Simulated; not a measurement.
The calculation used DFT PBE, scalar-relativistic, plane waves, PAW. Settings: cutoff 420 eV, Γ-centred meshes spaced at most about 0.3 Å⁻¹, and about 0.25 Å⁻¹ or finer for metals (2π included), Gaussian smearing. No spin polarisation.

These are static total energies at zero pressure.

**Question.** Which of these relaxed structures of BP4 is the lowest in energy?
1. Space group P4/mmm (No. 123), tetragonal, a = 4.161 Å, c = 5.176 Å. B is surrounded by 4 P at 2.08 Å; around P on a site of symmetry mmm lie 2 B at 2.08 Å and 4 P at 2.41 Å; P on a site of symmetry 4mm has 5 P at 2.41–2.43 Å and 1 P at 2.75 Å.
2. Space group I-43m (No. 217), cubic, a = 5.265 Å. B has 4 P at 1.97 Å and 4 P at 2.59 Å; P has 1 B at 1.97 Å and 1 B at 2.59 Å.
3. Space group P-6m2 (No. 187), hexagonal, a = 3.172 Å, c = 11.032 Å. B is surrounded by 3 P at 1.83 Å; P on a site of symmetry 3m is surrounded by 3 P at 2.40 Å; P on a site of symmetry -6m2 has 3 B at 1.83 Å; P on a second site of symmetry -6m2 is surrounded by 6 P at 2.40 Å.
4. Space group I4/mmm (No. 139), tetragonal, a = 4.916 Å, c = 6.472 Å. Around B lie 2 P at 1.83 Å; around P on a site of symmetry 4mm lie 1 B at 1.83 Å and 4 P at 2.47 Å; around P on a site of symmetry -4m2 lie 4 P at 2.47 Å.
5. Space group P6/mmm (No. 191), hexagonal, a = 4.133 Å, c = 4.947 Å. B is surrounded by 12 P at 2.65 Å; P is surrounded by 4 P at 2.28–2.39 Å, 3 B at 2.65 Å and 1 P at 2.66 Å.

**Answer.** 3. The next of these, cell 1, lies 183 meV/atom higher. Counting P atoms around B (those within 1.25 times the shortest such distance or 1.15 times the sum of covalent radii, 1.27 where that leaves under three; the shortest distance is added where it exceeds 1.18 times the sum of covalent radii): cell 3 has B 3; cell 1 has B 4; cell 4 has B 2; cell 2 has B 4; cell 5 has B 12 from 2.6 Å. Cell 3 holds P–P nets (shortest 2.40 Å); cell 1 holds P–P nets (shortest 2.41 Å); cell 5 holds P–P nets (shortest 2.28 Å) (bonds between like non-metal atoms; other contacts aren't counted). All come from invented guesses. Even the lowest of the cells shown lies +0.41 eV/atom against the elements.

The k mesh leaves some 4 meV/atom of noise in the energy of each metallic cell. No dispersion correction is applied, so the spacing and binding between layers, chains or molecules are poorly described (P-6m2, P4/mmm), and this can change margins and order among such cells. In P-6m2, P4/mmm, I4/mmm, I-43m, P6/mmm an odd number of electrons in the primitive cell allows no gap without spin; a larger cell or a magnetic state could open one. Cells relaxed within their symmetry can be saddle points. Some structure types and database cells were kept out of the candidates from the start, so a known form may be missing.
